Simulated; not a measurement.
input.yaml

```yaml
crystal:
  lattice:
    - [0.0, 2.1911703225, 2.1911703225]
    - [2.1911703225, 0.0, 2.1911703225]
    - [2.1911703225, 2.1911703225, 0.0]
  atoms:
    - { symbol: Li, position: [0.0, 0.0, 0.0] }
hamiltonian:
  xc: rpbe
  pseudopotentials:
    kind: paw
    paw:
      Li: "pseudopotentials/Li.paw"
basis:
  ecutwfc: 420
  fft_grid_basis: typed
kpoints:
  mp_grid: { grid: [20, 20, 20], shift: [0, 0, 0] }
magnetization:
  spin_polarized: false
scf:
  occupations: { method: fermi_dirac, width: 0.1 }
```

Terminal output

```
Engine: dft, aarch64-unknown-linux-gnu
Pseudopotentials: kind: paw
Pseudopotential: Li, paw, valence charge 3, recommended cutoff 420 eV (normal) 
Functional definition: RPBE
  parameter kappa = 0.804
  parameter beta = 0.06672455060314922
  exchange = rpbe_x(kappa = kappa, mu = beta*pi^2/3)
  correlation = pbe_c(beta = beta)
Crystal: 1 atoms, lattice volume = 21.041 Å³
Basis set: ecut = 420 eV, 411 PW (Γ)
Bands: 6, of which v1, the nominal top of the filled ones, is band 2 counted from 1 (1 counted from 0)
Symmetry: 48 space group operations
Space group: Fm-3m (ITA 225), of the structure as read, at distance tolerance 2.8e-5 Å
k-points: 256 of 8000
Non-local potential: Li, projectors of the file, l = 0: 3, l = 1: 2, l = 2: 1
PAW form: soft (Blöchl's): semilocal exchange-correlation on the pseudo side does not see the compensation charge
PAW one-centre angular grid: Li, 110 points (default); XC on 64 Gauss nodes
Initial density: superposition of atomic densities (neutral atoms: chi_scale 0, normalization atom), corrected by the library's trained network
Initial wavefunctions: pseudopotential atomic-orbital guess
Functional: x = rpbe, c = pbe(β = 0.06672455060314922)
SCF iter   1: F=—  HF=-205.449377 eV  |F-HF|=—  |Δ(HF+E_count)|=         —  Δρ=1.20e-3  dr2=8.50e-5  ethr=1.77e-3  ⟨swp⟩=4.2  Hψ=11811  notcnv=0
SCF iter   2: F=—  HF=-205.449100 eV  |F-HF|=—  |Δ(HF+E_count)|=   2.77e-4  Δρ=4.96e-4  dr2=1.50e-5  ethr=2.83e-6  ⟨swp⟩=2.1  Hψ=3872  notcnv=0
SCF iter   3: F=—  HF=-205.449054 eV  |F-HF|=—  |Δ(HF+E_count)|=   4.59e-5  Δρ=2.30e-5  dr2=1.06e-7  ethr=4.99e-7  ⟨swp⟩=2.1  Hψ=1935  notcnv=0
iter 4 did not close the SCF: its close was put off for the readings that it lacked (scf_convergence_deferred on its scf_iter line)
SCF iter   4: F=-205.449054 eV  HF=-205.449054 eV  |F-HF|=2.02e-9  |Δ(HF+E_count)|=   6.25e-8  Δρ=4.29e-6  dr2=1.51e-9  ethr=3.53e-9  ⟨swp⟩=2.0  Hψ=1916  notcnv=0
iter 5 did not close the SCF: its close was put off for the readings that it lacked (scf_convergence_deferred on its scf_iter line)
SCF iter   5: F=-205.449054 eV  HF=-205.449054 eV  |F-HF|=1.19e-11  |Δ(HF+E_count)|=   1.53e-9  Δρ=4.18e-7  dr2=1.96e-11  ethr=5.04e-11  ⟨swp⟩=2.6  Hψ=1937  notcnv=0
SCF iter   6: F=-205.449054 eV  HF=-205.449054 eV  |F-HF|=5.68e-14  |Δ(HF+E_count)|=  1.33e-11  Δρ=1.48e-8  dr2=2.52e-14  ethr=1.00e-12  ⟨swp⟩=1.0  Hψ=4003  notcnv=0
SCF 1 converged in 6 iterations: F = -205.449054 eV  dr2 = 2.52e-14
SCF converged after 6 iterations
Free energy (F): -205.449054 eV
Harris-Foulkes:  -205.449054 eV  (|F-HF|=5.68e-14)
Internal energy: -205.433189 eV  (E = F + TS)
E sigma→0 (E₀):  -205.441122 eV
Entropy (-TS):   -0.015866 eV (-15.866 meV/atom)
Fermi energy:    0.969927 eV
--- Per-component energies (eV) ---
  E_band       = -91.937598
  E_kinetic    = 21.091943
  E_local      = -133.383510  (includes V_loc(G=0)·N_el)
  E_nonlocal   = -33.295884
  E_hartree    = 39.660488
  E_xc         = -10.116809
  E_vxc        = -12.920437  (∫ρ·V_xc dr)
  E_paw        = -21.596487  (= ΣΔE_a)
  E_vpaw       = -12.750693  (= ΣTr[D̂ρ^β])
  E_aug_tail   = 0.000009  (compensation charges beyond the density's cutoff)
  E_ewald      = -67.792938
  E_smearing   = -0.015866  (= −TS)
  E_closure    = 0.000000  (closes the sum)
  Σ components = -205.449054   (vs F -205.449054, Δ=0.00e0)
```

Launched by

```sh
dft run input.yaml --threads 2 --pin off --max-ram 5120MiB --backend cpu --events-out ev --progress --plain --runs-dir out
```

On 2 threads of Arm Neoverse V2 (shared host) this took about 0.88 s of wall time and 1.6 s of CPU time.
